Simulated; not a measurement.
## Computed Hubbard U of YbAs under several protocols (linear response)

```
CELL_PARAMETERS angstrom
0.00000 2.84900 2.84900
2.84900 0.00000 2.84900
2.84900 2.84900 0.00000
ATOMIC_POSITIONS crystal
Yb 0.50000 0.50000 0.50000
As 0.00000 0.00000 0.00000
```

Plane waves and PAW, scalar-relativistic (no spin–orbit coupling), 8×8×8 k-mesh, space group Fm-3m; spin: collinear, parallel start. U acts on the Yb 4f shell and is computed by perturbation theory on the q mesh given, once.

(1) What U results, and how much does the protocol matter?

## Answers

(1) 
```
functional      mode  start  q mesh                          projectors  cutoff (eV)       U (eV)  occupation in the last response cycle                    gap with U  largest moment with U (μB)
       PBE  one shot  U = 0   2×2×2  all electron orthogonalised atomic          420  Yb 4f: 7.01                                  13.54  zero (metallic on this mesh)                        0.00
       PBE  one shot  U = 0   2×2×2               orthogonalised atomic          420  Yb 4f: 7.78                                  13.56  zero (metallic on this mesh)                        0.00
```

With all else alike, changing the projectors from all electron orthogonalised atomic to orthogonalised atomic moves U by +0.77 eV. The values for Yb 4f spread over 0.8 eV, so a U holds for its own projectors and protocol alone. Of 5 runs of this kind 3 are left out: 2 didn't converge, 1 repeats the settings of a row above.

Caveats: filled bands differ between k-points; near a full or half-full shell U depends strongly on the state from which it is measured; the q mesh wasn't varied; the starting moments were lost where the table shows none.

Run times: two timed runs behind this (inputs of 2 atoms) took 27 s of wall time each, on 4 threads of Arm Neoverse V2. Launch command: `dft run input.yaml --threads 4 --pin off --max-ram 6144MiB --backend cpu --events-out ev --progress --plain --runs-dir out`. The hosts were shared, and the program was a development build.
